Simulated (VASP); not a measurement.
# BaTe: G0W0 on PBE, by tags set and frequency points

BaTe, Fm-3m (no. 225), 2 atoms in the cell. PBE, GW; PAW potentials Ba_sv_GW, Te_GW (PBE set).

| Tags set | Frequency points | Quasiparticle gap on the mesh (eV) | Gap of the starting point on the mesh (eV) | Quasiparticle gap at the zone centre (eV) | Starting gap at the zone centre (eV) | Correction of the gap between the band edges on the mesh (eV) |
|---|---|---|---|---|---|---|
| NOMEGA = 48, OMEGAMAX left out | 48 | 2.59 | 1.66 | 4.00 | 2.93 | 0.93 |
| NOMEGA = 48, OMEGAMAX = 30 | 48 | 2.64 | 1.66 | 4.05 | 2.93 | 0.98 |
| NOMEGA = 96, OMEGAMAX left out | 96 | 2.55 | 1.66 | 3.96 | 2.93 | 0.89 |
| NOMEGA = 96, OMEGAMAX = 30 | 96 | 2.56 | 1.66 | 3.96 | 2.93 | 0.90 |
| NOMEGA = 96, OMEGAMAX = 20 | 96 | 2.55 | 1.66 | 3.96 | 2.93 | 0.89 |
| NOMEGA = 96, OMEGAMAX = 60 | 96 | 2.64 | 1.66 | 4.05 | 2.93 | 0.98 |
| NOMEGA = 200, OMEGAMAX left out | 200 | 2.55 | 1.66 | 3.95 | 2.93 | 0.88 |
| NOMEGA = 200, OMEGAMAX = 30 | 200 | 2.54 | 1.66 | 3.94 | 2.93 | 0.88 |

Limits: spin-orbit coupling is left out, which can change the gap by several tenths of an eV or more with Te; the gaps are those between levels on the mesh, so a band edge that lies off it isn't seen; an odd mesh misses the points of the zone boundary, where band edges often lie.

## Input of the first row

INCAR.step1:
```
PREC = Accurate
ENCUT = 300
ISMEAR = 0
SIGMA = 0.05
LASPH = T
LREAL = F
GGA = PE
ALGO = Normal
EDIFF = 1E-8
NELM = 150
LWAVE = T
LCHARG = F
KPAR = 4
```

INCAR.step2, as INCAR.step1 but for:
```
- ALGO = Normal
- NELM = 150
+ ALGO = Exact
+ NELM = 1
+ ISTART = 1
+ NBANDS = 272
+ LOPTICS = T
```

INCAR.step3:
```
PREC = Accurate
ENCUT = 300
ISMEAR = 0
SIGMA = 0.05
LASPH = T
LREAL = F
GGA = PE
ALGO = EVGW0
NBANDS = 272
NBANDSGW = 12
ENCUTGW = 130
NOMEGA = 48
PRECFOCK = Fast
ISTART = 1
LWAVE = F
LCHARG = F
NELMGW = 1
KPAR = 4
```

KPOINTS:
```
k-points
0
Gamma
  3 3 3
```

POSCAR:
```
BaTe
1.0
    0.0000000000      3.4100000000      3.4100000000
    3.4100000000      0.0000000000      3.4100000000
    3.4100000000      3.4100000000      0.0000000000
Ba Te
1 1
Direct
    0.0000000000      0.0000000000      0.0000000000
    0.5000000000      0.5000000000      0.5000000000
```

Commands (each step's output is kept before the next begins):
```
cat potpaw_PBE.64/Ba_sv_GW/POTCAR potpaw_PBE.64/Te_GW/POTCAR > POTCAR
cp INCAR.step1 INCAR
mpirun -np 4 vasp_std > vasp.out
cp INCAR.step2 INCAR
mpirun -np 4 vasp_std > vasp.out
cp INCAR.step3 INCAR
mpirun -np 4 vasp_std > vasp.out
```

Changes of the last row against the first:
```
(step 3)
- NOMEGA = 48
+ NOMEGA = 200
+ OMEGAMAX = 30
```

VASP 6.6.1 took 43 s on 4 cores (Intel Xeon 6975P-C (Granite Rapids)), a shared host.
